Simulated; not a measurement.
An ordered 6-atom cell of B3SbN2 on the zincblende lattice (P3m1) (it has left that coordination): a band-structure calculation in a plane-wave code (PBE). Cell and atoms come from a relaxation with r2SCAN.

```yaml
crystal:
  lattice:
    - [2.7079299635, 0.0, 0.0]
    - [-1.3539649818, 2.3451361401, 0.0]
    - [0.0, 0.0, 9.8006062897]
  atoms:
    - { symbol: "N", position: [0.0, 0.0, 0.0623321323] }
    - { symbol: "N", position: [0.3333333333, 0.6666666667, 0.2738670805] }
    - { symbol: Sb, position: [0.6666666667, 0.3333333333, 0.5667405974] }
    - { symbol: B, position: [0.3333333333, 0.6666666667, 0.1148420201] }
    - { symbol: B, position: [0.6666666667, 0.3333333333, 0.3236636423] }
    - { symbol: B, position: [0.0, 0.0, 0.9085545273] }
kpoints:
  mp_grid: { grid: [12, 12, 4] }
  band_path:
    path:
      - [[0.0, 0.0, 0.0], [0.5, -8.256688467988e-18, 5.794487028834e-34], [0.3333333333333, 0.3333333333333, 6.153051134031e-33], [0.0, 0.0, 0.0], [4.108807628692e-51, -1.051835362333e-50, 0.5], [0.5, -8.256688467988e-18, 0.5], [0.3333333333333, 0.3333333333333, 0.5], [4.108807628692e-51, -1.051835362333e-50, 0.5]]
      - [[0.5, -8.256688467988e-18, 0.5], [0.5, -8.256688467988e-18, 5.794487028834e-34]]
      - [[0.3333333333333, 0.3333333333333, 0.5], [0.3333333333333, 0.3333333333333, 6.153051134031e-33]]
    npoints: 10
hamiltonian:
  xc: pbe
scf:
  occupations: { method: fermi_dirac, width: 0.02 }
  n_extra_bands: 5
output:
  forces: true
  stress: true
  eigenvalues: true
```

In the abridged output below, numbers in square brackets stand for lines, or ends of lines, that were taken out.
```
scf.n_extra_bands = 5 over 17 filled bands (N_el = 34.0): the run solves 22 bands
Functional definition: PBE
Crystal: 6 atoms, lattice volume = 62.238 Å³
Basis set: ecut = 420 eV, 1239 PW (Γ)
Symmetry: 6 space group operations
Space group: P3m1 (ITA 156)
k-points: 69 of 576 (time reversal used)
SCF 1 converged in 8 iterations: F = -7719.256210 eV  dr2 = 1.37e-8
SCF converged after 8 iterations
Free energy (F): -7719.256210 eV
Internal energy: -7719.255037 eV  (E = F + TS)
E sigma→0 (E₀):  -7719.255624 eV
Entropy (-TS):   -0.001172 eV (-0.195 meV/atom)
[1]
--- Forces (eV/Å), atoms counted from 1 ---
[2]
--- Stress (GPa, compression-positive) ---
[3]
--- Band table (eV; the first three rows and the last of 69) ---
[4]
```

The rows of the band table are 0: (0, 0, 0) = Γ, 1: (0, 0, 1/4), 2: (0, 0, -1/2) = A, 68: (1/3, 1/3, -1/2) = H.

Task: Fill in the blanks. They hold the forces, the stress, the Fermi energy and the band table.

Result:
```
[1]
Fermi energy:    11.336753 eV
[2]
  atom   1  N       0.00000      0.00000      0.00936
  atom   2  N       0.00000      0.00000      0.15599
  atom   3  Sb      0.00000      0.00000      0.11250
  atom   4  B       0.00000      0.00000    -0.07890
  atom   5  B       0.00000      0.00000    -0.06580
  atom   6  B       0.00000      0.00000    -0.13309
[3]
        2.312355       0.000000       0.000000
        0.000000       2.312355       0.000000
        0.000000       0.000000       1.581734
  P = ⅓ Tr σ = 2.0688 GPa (20.688 kbar)
[4]
  k-point 0: bands = […, 6.6207, 6.8146, 6.9971, 7.6689, 7.6689, 13.9449, 16.0742, 16.1666, 16.6365, 16.6365, …]
  k-point 1: bands = […, 6.6208, 6.6208, 7.6690, 7.6690, 7.9184, 13.7211, 16.0023, 16.1706, 16.6349, 16.6349, …]
  k-point 2: bands = […, 6.6207, 6.6207, 7.6691, 7.6691, 8.3655, 13.4903, 15.9528, 16.1718, 16.6334, 16.6334, …]
  k-point 68: bands = […, 4.1216, 4.2771, 4.9656, 6.4471, 6.5973, 9.7909, 11.4711, 11.4725, 11.4890, 15.6236, …]
```
Only the leading digits can be foreseen; the rest is this run's record.

With PBE the bands overlap by 3.87 eV (counted from 1, band 17 peaks at Γ and band 18 bottoms out at H–A (0.25 of the way from H)): no gap. With the atoms held, the mean pressure is +2.07 GPa (compression positive). The largest force is 0.16 eV/Å.

Command: `dft run input.yaml --threads 4 --pin off --max-ram 6451MiB --backend cpu --events-out ev --progress --plain --runs-dir out`. It took 1.4 s on 4 threads of AMD EPYC 9B45 (Zen 5), with other jobs on the host, load about 0.1 per core; peak host memory 0.45 GiB.

These are computed values for a spin-unpolarised cell that may be hypothetical; none is a measurement.

Spin-orbit coupling is left out, which matters wherever the heavy atoms make up the band edges.

Overlapping bands make a metal at that level, for which these meshes are coarse; small forces, stresses and energy differences are uncertain.
